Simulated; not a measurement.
## Charge transition levels of Cd started on a Ga site in spinel ZnGa2O4 (first site at 0.500, 0.500, 0.500 in fractions of the cell)

Supercell of 56 atoms (a = 8.340 Å, b = 8.340 Å, c = 8.340 Å, α = 90.00°, β = 90.00°, γ = 90.00°), the single k point (¼, ¼, ¼) without its symmetry partners, the program with PAW and plane waves, without spin–orbit coupling. Each charge state was relaxed with PBEsol; where several starts ran, each row takes the lowest. The valence top and gap of the host come from its small cell on a dense mesh, lined up by the mean potential. Energies hold the monopole and alignment terms (assumed dielectric constant 10.4) and put the Fermi level at the host's valence top.

PBEsol (host gap 2.50 eV):

```
charge  energy less that of q = 0 (eV)  moment (μB)  nearest atoms to the placed atom or the middle of the vacant sites (Å)
     0                           0.000          1.0                                          O 2.18, O 2.18, O 2.18, O 2.18
    −1                           0.962  0 (no spin)                                          O 2.22, O 2.22, O 2.22, O 2.22
```

Where do the PBEsol transition levels lie? A level (q/q′) is [E(q′) − E(q)]/(q − q′).

Among the charges computed, from the valence top: (0/−1) at 0.96 eV.

Semilocal functionals tend to spread a hole or an electron that a hybrid traps.

Cd on the Ga site acts as a deep acceptor: its (0/−1) level lies 0.96 eV above the valence top, somewhat below the middle of the PBEsol gap. Divalent Cd brings one valence electron fewer than trivalent Ga, and the neutral moment of 1.0 μB fits the single hole this leaves. Because the Cd 4d shell is full and lies deep, the hole probably has mainly O 2p character, though the total moment doesn't show how far it spreads. Filling it lengthens the nearest Cd–O contacts from 2.18 to 2.22 Å, which suggests that the acceptor state is weakly Cd–O antibonding, with added repulsion between the negative centre and the oxide ions. A level this deep would release few holes at room temperature, so the result gives no support for Cd as an effective p-type dopant. The host gap of 2.50 eV is well below experiment, as expected without the derivative discontinuity, so the distance to the conduction band is unreliable. Whether Cd would prefer the isovalent Zn site remains open.

Time and hardware: 9 timed runs behind this (inputs of 2 to 56 atoms) took 1.5 to 25 s of wall time each (median 6.1 s), on 2 to 8 threads of AMD EPYC 7R13 or Arm Neoverse V2 (where recorded), plus one NVIDIA GB300 or H100 GPU for 8 of the runs. Among them: PBEsol single point (7 runs, 2 to 56 atoms), 1.5 to 16 s each on 2 to 8 threads, plus one NVIDIA GB300 or H100 GPU for 6 of the runs; PBEsol relaxation (56 atoms), 25 s on one NVIDIA H100 GPU, with 2 threads. The times give a sense of scale, and aren't a controlled comparison. Some machines were shared, and the program was a development build.
